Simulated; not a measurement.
Input

```yaml
crystal:
  lattice:
    - [1.8444241296, -7.524191911, 0.0]
    - [1.8444241296, 7.524191911, 0.0]
    - [0.0, 0.0, 4.9964851409]
  atoms:
    - { symbol: As, position: [0.0792461771, 0.9207538229, 0.9207692347] }
    - { symbol: As, position: [0.5792461771, 0.4207538229, 0.5792307653] }
    - { symbol: As, position: [0.9207538229, 0.0792461771, 0.0792307653] }
    - { symbol: As, position: [0.4207538229, 0.5792461771, 0.4207692347] }
hamiltonian:
  xc: rpbe
  pseudopotentials:
    kind: paw
    paw:
      As: "pseudopotentials/As.paw"
basis:
  ecutwfc: 420
  fft_grid_basis: typed
kpoints:
  mp_grid: { grid: [12, 12, 9], shift: [0, 0, 0] }
magnetization:
  spin_polarized: false
scf:
  occupations: { method: fermi_dirac, width: 0.1 }
output:
  write_density: true
  write_potential: true
  elf: true
  volumetric_format: npy
```

Terminal output

```
Engine: dft, aarch64-unknown-linux-gnu
Pseudopotentials: kind: paw
Pseudopotential: As, paw, valence charge 15, recommended cutoff 420 eV (normal) 
Functional definition: RPBE
  parameter kappa = 0.804
  parameter beta = 0.06672455060314922
  exchange = rpbe_x(kappa = kappa, mu = beta*pi^2/3)
  correlation = pbe_c(beta = beta)
Crystal: 4 atoms, lattice volume = 138.680 Å³
Basis set: ecut = 420 eV, 2723 PW (Γ)
Bands: 36, of which v1, the nominal top of the filled ones, is band 30 counted from 1 (29 counted from 0)
Symmetry: 8 space group operations
Space group: Cmce (ITA 64), of the structure as read, at distance tolerance 5.2e-5 Å
k-points: 215 of 1296
Non-local potential: As, projectors of the file, l = 0: 2, l = 1: 2, l = 2: 3, l = 3: 1
PAW form: soft (Blöchl's): semilocal exchange-correlation on the pseudo side does not see the compensation charge
PAW frozen core: As, regenerated for the run's functional, and the local potential with it (the file was generated under x = pbe(κ = 0.804, μ = 0.2195149727645171), c = pbe(β = 0.06672455060314922))
PAW one-centre angular grid: As, 590 points (default); XC on 64 Gauss nodes
Initial density: superposition of atomic densities (neutral atoms: chi_scale 0, normalization atom), corrected by the library's trained network
Initial wavefunctions: pseudopotential atomic-orbital guess
Functional: x = rpbe, c = pbe(β = 0.06672455060314922)
SCF iter   1: F=—  HF=-19448.058188 eV  |F-HF|=—  |Δ(HF+E_count)|=         —  Δρ=2.56e-3  dr2=1.64e-2  ethr=1.77e-3  ⟨swp⟩=6.1  Hψ=29890  notcnv=0
SCF iter   2: F=—  HF=-19448.054816 eV  |F-HF|=—  |Δ(HF+E_count)|=   3.37e-3  Δρ=1.26e-3  dr2=2.97e-3  ethr=2.74e-5  ⟨swp⟩=2.0  Hψ=10147  notcnv=0
SCF iter   3: F=—  HF=-19448.054930 eV  |F-HF|=—  |Δ(HF+E_count)|=   1.14e-4  Δρ=3.18e-4  dr2=1.43e-4  ethr=4.95e-6  ⟨swp⟩=2.0  Hψ=9104  notcnv=0
SCF iter   4: F=—  HF=-19448.055017 eV  |F-HF|=—  |Δ(HF+E_count)|=   8.72e-5  Δρ=1.10e-4  dr2=2.30e-5  ethr=2.38e-7  ⟨swp⟩=2.0  Hψ=14252  notcnv=0
SCF iter   5: F=—  HF=-19448.055067 eV  |F-HF|=—  |Δ(HF+E_count)|=   4.95e-5  Δρ=3.79e-5  dr2=3.34e-6  ethr=3.84e-8  ⟨swp⟩=2.8  Hψ=14014  notcnv=0
SCF iter   6: F=-19448.055072 eV  HF=-19448.055072 eV  |F-HF|=3.80e-8  |Δ(HF+E_count)|=   5.02e-6  Δρ=7.23e-6  dr2=7.36e-8  ethr=1.67e-10  ⟨swp⟩=3.0  Hψ=27722  notcnv=0
SCF 1 converged in 6 iterations: F = -19448.055072 eV  dr2 = 7.36e-8
SCF converged after 6 iterations
Free energy (F): -19448.055072 eV
Harris-Foulkes:  -19448.055072 eV  (|F-HF|=3.80e-8)
Internal energy: -19448.054442 eV  (E = F + TS)
E sigma→0 (E₀):  -19448.054757 eV
Entropy (-TS):   -0.000630 eV (-0.157 meV/atom)
Fermi energy:    4.973973 eV
--- Per-component energies (eV) ---
  E_band       = -1258.321452
  E_kinetic    = 406.134322
  E_local      = -10956.582146  (includes V_loc(G=0)·N_el)
  E_nonlocal   = -2688.713370
  E_hartree    = 5677.290347
  E_xc         = -314.966429
  E_vxc        = -313.066479  (∫ρ·V_xc dr)
  E_paw        = -7360.216753  (= ΣΔE_a)
  E_vpaw       = 939.335494  (= ΣTr[D̂ρ^β])
  E_aug_tail   = 0.000026  (compensation charges beyond the density's cutoff)
  E_ewald      = -4210.063819
  E_core_change = -0.936620  (= ΣΔE_core)
  E_smearing   = -0.000630  (= −TS)
  E_closure    = -0.000000  (closes the sum)
  Σ components = -19448.055072   (vs F -19448.055072, Δ=0.00e0)
--- Band table (eV; the first three rows and the last of 215) ---
  k-point 0: bands = ["-31.0487", "-31.0413", "-31.0188", "-31.0095", "-30.9992", "-30.9605", "-30.9534", "-30.9515", "-30.9487", "-30.9313", "-30.9266", "-30.9251", "-30.9246", "-30.9001", "-30.8968", "-30.8936", "-30.8743", "-30.8734", "-30.8716", "-30.8640", "-9.0820", "-7.1318", "-4.6861", "-1.6825", "0.1342", "1.2002", "2.1269", "3.2195", "3.5426", "4.4046", "5.8634", "6.7188", "6.9740", "7.6245", "9.6512", "9.7293"]
  k-point 1: bands = ["-31.0484", "-31.0414", "-31.0183", "-31.0097", "-30.9987", "-30.9633", "-30.9535", "-30.9516", "-30.9479", "-30.9310", "-30.9259", "-30.9247", "-30.9242", "-30.9013", "-30.8950", "-30.8933", "-30.8743", "-30.8736", "-30.8719", "-30.8647", "-9.0333", "-7.1957", "-4.6716", "-1.9374", "0.3279", "1.3763", "2.1726", "3.3915", "3.5159", "4.0976", "6.1422", "6.7492", "6.7757", "7.5780", "9.4617", "9.7851"]
  k-point 2: bands = ["-31.0475", "-31.0417", "-31.0171", "-31.0102", "-30.9971", "-30.9696", "-30.9536", "-30.9519", "-30.9460", "-30.9301", "-30.9283", "-30.9252", "-30.9188", "-30.9031", "-30.8922", "-30.8921", "-30.8745", "-30.8739", "-30.8727", "-30.8669", "-8.8899", "-7.3846", "-4.5949", "-2.4804", "0.7256", "1.8610", "2.3052", "3.4270", "3.4994", "3.8386", "6.2675", "6.5852", "6.8799", "7.4990", "9.0081", "9.4827"]
  k-point 214: bands = ["-31.0447", "-31.0434", "-31.0138", "-31.0123", "-30.9898", "-30.9840", "-30.9534", "-30.9529", "-30.9395", "-30.9355", "-30.9279", "-30.9268", "-30.9092", "-30.9065", "-30.8883", "-30.8878", "-30.8748", "-30.8746", "-30.8743", "-30.8730", "-8.3580", "-8.0180", "-4.0934", "-3.6439", "1.8607", "2.4124", "2.7631", "3.0310", "3.2930", "4.0488", "5.8789", "6.3417", "7.0628", "7.6165", "7.6839", "8.0257"]
```

Timing: the run behind this (4 atoms in its input) took 24 s of wall time on 2 threads of Arm Neoverse V2. The host was shared, and the program was a development build.
